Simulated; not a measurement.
The guess for Cu₂PbS₄ is an ordering in P-42m (No. 111): Cu/Pb share the Sn sites of a database cell of Sn3As4. Its size is a rough estimate.

```cif
data_structure
_symmetry_space_group_name_H-M 'P-42m'
_symmetry_Int_Tables_number 111
_cell_length_a 5.3248
_cell_length_b 5.3248
_cell_length_c 5.3248
_cell_angle_alpha 90.000
_cell_angle_beta 90.000
_cell_angle_gamma 90.000
_cell_volume 150.98
loop_
_atom_site_label
_atom_site_type_symbol
_atom_site_symmetry_multiplicity
_atom_site_Wyckoff_symbol
_atom_site_fract_x
_atom_site_fract_y
_atom_site_fract_z
_atom_site_occupancy
Cu1 Cu 2 e 0.50000 0.00000 0.00000 1
Pb1 Pb 1 c 0.00000 0.00000 0.50000 1
S1 S 4 n 0.71571 0.71571 0.28429 1
```

These are results of DFT PBE, scalar-relativistic, plane waves, PAW, not measurements. Cutoff 420 eV, Gaussian smearing, Γ-centred meshes. Cell and atoms relax first on a coarse mesh, the cell is then made exact in the group found at 0.06 to 0.08 Å, and last on a converged mesh; the steps can't lower the symmetry of their start. Collinear spin, starting moments Cu 1.0 (×2) μB; the moments died out early, so the last step has no spin.

A guess keeps its type if space group and coordination stay and the shape of the cell changes little (axis ratios within about 15 %, angles within 6°); the volume may change.

Problem. Does this structure survive the relaxation?

Solution. It keeps its type. The symmetry stays P-42m (No. 111). The volume per atom grows by 3.3 %, from 21.6 to 22.3 Å³. The shortest distance goes from 2.43 Å (Cu–S and Pb–S) to 2.27 Å (Cu–S). The ratio c/a of the conventional cell changes by a factor of 1.08. Counting neighbours within 15 % of an atom's shortest distance, the start has Cu 4, Pb 4, S 3 and the end Cu 4, Pb 4, S 3.

The last run used a 6×6×6 mesh for its 7-atom cell and Gaussian smearing of 0.10 eV. These runs have no spin–orbit coupling, which can matter for Pb. No Hubbard U is applied to the 3d shell of Cu. A later test with randomly moved atoms came back to the same energy, though modes that don't fit the test's cell weren't probed.

Timing: of two of the runs behind this (PBE cell relaxation; inputs of 7 atoms), the shorter took 21 s of wall time and the longer 99 s, on one thread of AMD EPYC 9R45 (Zen 5). Launch command: `dft run input.yaml --threads 1 --pin off --max-ram 2560MiB --backend cpu --events-out ev --progress --plain --runs-dir out`. The hosts were shared, so the times are rough. The program was a development build.
